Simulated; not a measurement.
## What a trial cell of Hf₂SiO₄ relaxes into

Level of theory: DFT PBE, scalar-relativistic, plane waves, PAW. Cutoff 420 eV, Gaussian smearing, Γ-centred meshes. Cell and atoms relax first on a coarse mesh, the cell is then made exact in the group found at 0.06 to 0.08 Å, and last on a converged mesh; the steps can't lower the symmetry of their start. No spin polarisation.

This trial cell of Hf₂SiO₄ was written down by chemical analogy (Fd-3m, No. 227). Its size is a guess.

```cif
data_structure
_symmetry_space_group_name_H-M 'Fd-3m:1'
_symmetry_Int_Tables_number 227
_cell_length_a 8.8300
_cell_length_b 8.8300
_cell_length_c 8.8300
_cell_angle_alpha 90.000
_cell_angle_beta 90.000
_cell_angle_gamma 90.000
_cell_volume 688.47
loop_
_atom_site_label
_atom_site_type_symbol
_atom_site_symmetry_multiplicity
_atom_site_Wyckoff_symbol
_atom_site_fract_x
_atom_site_fract_y
_atom_site_fract_z
_atom_site_occupancy
Hf1 Hf 16 d 0.12500 0.87500 0.37500 1
Si1 Si 8 a 0.25000 0.25000 0.25000 1
O1 O 32 e 0.13500 0.13500 0.36500 1
```

Energies over the elements count from the elements' standard structures at the same level (O₂ as a molecule), with no fitted energy shifts.

Question: Describe the relaxed structure.

Answer: The symmetry stays Fd-3m (No. 227). The volume per atom shrinks by 5.4 %, from 12.3 to 11.6 Å³. The shortest distance goes from 1.76 Å (Si–O) to 1.65 Å (Si–O). Conventional cell: a = 8.668 Å. Hf is surrounded by 6 O at 2.31 Å and 6 Hf at 3.06 Å; Si is surrounded by 4 O at 1.65 Å; around O lie 1 Si at 1.65 Å and 3 Hf at 2.31 Å.

Space group Fd-3m:1 (No. 227). a = 8.668 Å, b = 8.668 Å, c = 8.668 Å, α = 90.00°, β = 90.00°, γ = 90.00°
```json
{"atom": "Hf", "site": "16d", "symmetry": ".-3m", "x": "0.1250", "y": "0.8750", "z": "0.3750"}
{"atom": "Si", "site": "8a", "symmetry": "-43m", "x": "0.2500", "y": "0.2500", "z": "0.2500"}
{"atom": "O", "site": "32e", "symmetry": ".3m", "x": "0.1404", "y": "0.1404", "z": "0.3596"}
```

Question: How does it come out in energy, and is it a metal?

Answer: The formation energy is −2.31 eV/atom and the gap on the 6×6×6 mesh of the 14-atom cell is 0 eV (the bands overlap slightly).

The last run used Gaussian smearing of 0.10 eV. These runs have no spin–orbit coupling, which can matter for Hf. The zero gap may come from the functional, which often closes small gaps, or the cell may be a true semimetal. A structure relaxed within its symmetry needn't be a true minimum. Another cell of the same search, in P-3m1, lies 160 meV/atom lower, so this cell isn't the stable form at this level.

Time and hardware: 3 of the runs behind this (PBE cell relaxation; inputs of 7 to 14 atoms) needed 58 s to 2.9 min of wall time each, on one thread of Intel Xeon at 2.5 GHz (Skylake/Cascade Lake). Launch command: `dft run input.yaml --threads 1 --pin off --max-ram 2560MiB --backend cpu --events-out ev --progress --plain --runs-dir out`. The hosts were shared with other jobs. The program was a development build.
